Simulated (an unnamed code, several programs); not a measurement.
MgSnSb2, ordered on the wurtzite lattice (P3m1) with 4 atoms a cell, relaxed with r2SCAN in the unnamed code (plane waves, PAW): it is trigonal, P3m1 (No. 156); conventional cell a = 4.629 Å, c = 7.525 Å, 34.91 Å³ an atom. Mg is surrounded by 4 Sb at 2.74–2.96 Å; Sn is surrounded by 4 Sb at 2.76–2.93 Å; Sb is surrounded by 3 Sn at 2.93 Å and 1 Mg at 2.96 Å; Sb is surrounded by 3 Mg at 2.74 Å and 1 Sn at 2.76 Å. The cell was then scaled with its shape and fractional coordinates held, which makes it stiffer than a relaxed compression. (Calculated; spin-unpolarised; the phase may be known or hypothetical.)

| V (Å³/atom) | E (meV/atom) |
| --- | --- |
| 32.811 | 17.41 |
| 34.905 | 0.00 |
| 35.952 | 3.71 |
| 36.999 | 14.08 |

Problem. Pass a cubic E = c₀ + c₁u + c₂u² + c₃u³, with u = V − 35.167 Å³, through these points.

Solution. c₀ = 0.24, c₁ = +1.822, c₂ = 3.452, c₃ = -0.1761 (meV and Å³).

Problem. Where is the minimum, and what bulk modulus follows?

Solution. dE/du = 0 at u = -0.259, so V₀ = 34.91 Å³. B = V₀ d²E/dV² = 34.91 × (2c₂ + 6c₃u) = 34.91 × 7.178 = 251 meV/Å³, and 1 meV/Å³ is 0.16022 GPa: 40 GPa. A third-order Birch-Murnaghan fit to all five points gives 34.90 Å³ and 40 GPa.

Problem. Predict the energy and the pressure at the withheld volume, 33.858 Å³.

Solution. With u = -1.309: E ≈ 4.16 meV and P = −dE/dV ≈ +1.30 GPa. The run gives 4.11 meV and, from its stress, +1.29 GPa.

Run times: 5 of the runs behind this (r2SCAN single point; inputs of 4 atoms) took 11 to 12 s of wall time each (median 12 s), on 2 threads of Arm Neoverse V1. Launch command: `dft run input.yaml --threads 2 --pin off --max-ram 2764MiB --backend cpu --events-out ev --progress --plain --runs-dir out`. The hosts were shared with other jobs. The unnamed code was a development build.
